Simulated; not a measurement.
**Cr started on a Si site in chalcopyrite CdSiP2, 64 atoms, charge 0**

Method: DFT, PBEsol, PAW, plane waves.

Command:

```sh
dft run in.yaml --threads 8 --pin off --max-ram 118750MiB --runs-dir r --events-out ev --progress --plain --backend cuda --devices 0,
```

The input less its lattice and atoms (starting moments on atoms near the defect: 4 μB in all):

```yaml
crystal:
  symmetry: { detect: false }
kpoints:
  mp_grid: { grid: [1, 1, 1], shift: [0.25, 0.25, 0.25] }
hamiltonian:
  xc: pbesol
magnetization:
  spin_polarized: true
scf:
  occupations: { method: fermi_dirac, width: 0.01 }
relax:
  f_tol: 0.03
  max_steps: 80
  escape_saddle: false
  adjacent_minimum: "off"
output:
  forces: true
  eigenvalues: true
  populations: true
```

Start:

```
Cd Si Cr P
1.0
    11.28946   -0.00006   -0.00003
    -0.00006   11.28946   -0.00003
    -0.00003   -0.00003   10.50063
Cd Si Cr P
16 15 1 32
Direct
  0.99877 0.99756 0.00377
  0.00330 0.50274 0.00068
  0.49975 0.00151 0.00343
  0.50283 0.49701 0.99728
  0.99871 0.25128 0.24918
  0.00238 0.74971 0.24931
  0.50065 0.24980 0.24692
  0.49788 0.74976 0.25335
  0.24889 0.00060 0.75154
  0.25326 0.50160 0.74869
  0.75016 0.99889 0.75181
  0.74921 0.50136 0.74895
  0.24942 0.25065 0.49738
  0.24880 0.75174 0.50240
  0.75350 0.25145 0.49896
  0.75401 0.75000 0.50078
  0.00181 0.99845 0.49878
  0.00067 0.50114 0.50143
  0.50403 0.99730 0.49910
  0.24982 0.99794 0.25049
  0.25043 0.49948 0.25094
  0.75013 0.99713 0.25012
  0.74889 0.49912 0.24996
  0.24965 0.25312 0.00278
  0.24861 0.74918 0.99592
  0.74970 0.25175 0.99766
  0.74792 0.75113 0.00060
  0.00224 0.24924 0.75363
  0.99659 0.74652 0.74698
  0.49576 0.24995 0.75097
  0.50349 0.75019 0.75120
  0.49911 0.49764 0.49964
  0.14915 0.12546 0.12326
  0.15017 0.62680 0.12339
  0.64449 0.12358 0.12523
  0.64692 0.62851 0.12335
  0.10356 0.12316 0.62533
  0.10023 0.62771 0.62288
  0.60205 0.12312 0.62515
  0.60407 0.62596 0.62508
  0.35356 0.37099 0.12799
  0.35684 0.87538 0.12650
  0.85381 0.37446 0.12453
  0.85193 0.87848 0.12697
  0.37527 0.10371 0.37499
  0.37411 0.60173 0.37660
  0.87409 0.10282 0.37186
  0.87632 0.60271 0.37574
  0.12501 0.39553 0.37879
  0.12378 0.89641 0.37129
  0.62595 0.39603 0.37708
  0.62553 0.89518 0.37514
  0.12494 0.35574 0.87145
  0.12520 0.85293 0.87699
  0.62621 0.35376 0.87561
  0.62762 0.85434 0.87565
  0.39669 0.37516 0.62473
  0.39451 0.87420 0.62377
  0.89479 0.37636 0.62380
  0.89511 0.87555 0.62661
  0.37459 0.14626 0.87498
  0.37490 0.64822 0.87772
  0.87109 0.14671 0.87524
  0.87790 0.64470 0.87450
```

Steps:

```json
{"step": "start", "energy less the first (eV)": "0.000", "largest force component (eV/Å)": "0.929"}
{"step": "1", "energy less the first (eV)": "-0.463", "largest force component (eV/Å)": "0.417"}
{"step": "2", "energy less the first (eV)": "-0.510", "largest force component (eV/Å)": "0.226"}
{"step": "3", "energy less the first (eV)": "-0.540", "largest force component (eV/Å)": "0.035"}
{"step": "4", "energy less the first (eV)": "-0.541", "largest force component (eV/Å)": "0.011"}
```

A structure on the way, about -0.51 eV from the start:

```
Cd Si Cr P
1.0
    11.28946   -0.00006   -0.00003
    -0.00006   11.28946   -0.00003
    -0.00003   -0.00003   10.50063
Cd Si Cr P
16 15 1 32
Cartesian
  0.0069 0.0065 0.0239
  0.0078 5.6580 10.4701
  5.6748 0.0030 0.0763
  5.6493 5.6402 0.0076
  0.0024 2.8299 2.6516
  0.0065 8.4739 2.6212
  5.6728 2.8531 2.6759
  5.6520 8.4809 2.6263
  2.8403 11.2824 7.8916
  2.8416 5.6525 7.8781
  8.4822 11.2830 7.9018
  8.4380 5.6643 7.8590
  2.7971 2.8288 5.2797
  2.8359 8.4879 5.2408
  8.4529 2.8254 5.2480
  8.4681 8.4470 5.2771
  0.0033 0.0006 5.2512
  0.0029 5.6501 5.2349
  5.6598 0.0043 5.2528
  2.8346 0.0157 2.6289
  2.8222 5.6709 2.5942
  8.4711 11.2819 2.6253
  8.4967 5.6461 2.5922
  2.8290 2.8228 0.0157
  2.8199 8.4583 10.4683
  8.4865 2.8348 10.4900
  8.4543 8.4694 10.4885
  0.0043 2.8258 7.8729
  11.2879 8.4474 7.8502
  5.6366 2.7734 7.9217
  5.6758 8.4613 7.8620
  5.5665 5.5766 5.2302
  1.6457 1.4209 1.3229
  1.6386 7.0616 1.2749
  7.3150 1.4391 1.3372
  7.2965 7.0641 1.3076
  1.1684 1.3894 6.5764
  1.1796 7.0492 6.5392
  6.8252 1.3961 6.5717
  6.7401 7.0133 6.5000
  3.9982 4.2204 1.3175
  3.9865 9.8685 1.3142
  9.6762 4.2329 1.2868
  9.6279 9.8752 1.3085
  4.2284 1.1875 3.9542
  4.2214 6.8122 3.9203
  9.8658 1.1680 3.9370
  9.8803 6.8211 3.9253
  1.4240 4.4878 3.9311
  1.4079 10.1318 3.9267
  7.0900 4.5444 3.9553
  7.0624 10.1150 3.9509
  1.4146 3.9902 9.1743
  1.3966 9.6310 9.1860
  7.0558 3.9859 9.1927
  7.0409 9.6451 9.2010
  4.4916 4.1803 6.6139
  4.4824 9.8731 6.5600
  10.1097 4.2448 6.5516
  10.1174 9.8734 6.5667
  4.2400 1.6065 9.2381
  4.2480 7.2971 9.1815
  9.8869 1.6514 9.1943
  9.8712 7.2988 9.1644
```

End:

```xyz
64
Lattice="11.2895 -0.0001 0.0000 -0.0001 11.2895 0.0000 0.0000 0.0000 10.5006" Properties=species:S:1:pos:R:3 pbc="T T T"
Cd    0.0042    0.0059    0.0141
Cd    0.0015    5.6482   10.4537
Cd    5.6548   11.2830    0.0700
Cd    5.6482    5.6444    0.0170
Cd    0.0154    2.8201    2.6507
Cd    0.0080    8.4794    2.6340
Cd    5.6693    2.8634    2.6752
Cd    5.6566    8.4449    2.6456
Cd    2.8214    0.0007    7.8837
Cd    2.8484    5.6391    7.8808
Cd    8.4771   11.2840    7.8914
Cd    8.4319    5.6553    7.8593
Cd    2.8170    2.8342    5.2791
Cd    2.8334    8.4784    5.2383
Cd    8.4479    2.8239    5.2467
Cd    8.4661    8.4475    5.2749
Si   11.2873    0.0036    5.2506
Si    0.0084    5.6480    5.2363
Si    5.6474   11.2889    5.2520
Si    2.8364    0.0135    2.6286
Si    2.8028    5.6682    2.5892
Si    8.4665   11.2869    2.6257
Si    8.5132    5.6448    2.5810
Si    2.8333    2.8186    0.0025
Si    2.8207    8.4653   10.4908
Si    8.4790    2.8256   10.4958
Si    8.4744    8.4745   10.4829
Si   11.2805    2.8304    7.8585
Si    0.0142    8.4641    7.8575
Si    5.6405    2.7835    7.9125
Si    5.6565    8.4842    7.8836
Cr    5.6112    5.6110    5.2373
P     1.6530    1.4109    1.3178
P     1.6190    7.0588    1.2766
P     7.3058    1.4346    1.3371
P     7.3127    7.0561    1.3034
P     1.1617    1.4037    6.5642
P     1.1894    7.0410    6.5510
P     6.8167    1.3988    6.5670
P     6.7415    7.0485    6.5334
P     3.9904    4.2256    1.3184
P     3.9916    9.8501    1.3335
P     9.6809    4.2196    1.2860
P     9.6350    9.8729    1.3074
P     4.2345    1.1842    3.9463
P     4.2089    6.7854    3.9348
P     9.8690    1.1688    3.9375
P     9.8770    6.8190    3.9289
P     1.4242    4.4809    3.9358
P     1.4122   10.1309    3.9383
P     7.1003    4.5476    3.9430
P     7.0578   10.1084    3.9473
P     1.4173    3.9846    9.1683
P     1.3984    9.6365    9.1849
P     7.0471    3.9827    9.1907
P     7.0439    9.6561    9.2079
P     4.5120    4.1965    6.5887
P     4.4703    9.8791    6.5655
P    10.1064    4.2441    6.5521
P    10.1219    9.8720    6.5616
P     4.2373    1.6073    9.2276
P     4.2421    7.3004    9.1924
P     9.8849    1.6507    9.1875
P     9.8656    7.3021    9.1560
```

The run converged.

Time: 13 s of wall time on one NVIDIA GB300 with 8 processor threads, on a host shared with other runs; peak host memory 2.1 GiB.

How much energy did the relaxation gain, and which atom moved most?

0.54 eV in 4 steps, from a start with small random displacements; atom 7 (Cd) moved 0.09 Å, the median atom 0.04 Å (drift of the whole cell removed).

The moment started at 4 μB and ended at 2.0 μB; no other spin state is shown. The one k point has no symmetry partners, which can distort the end along one axis.
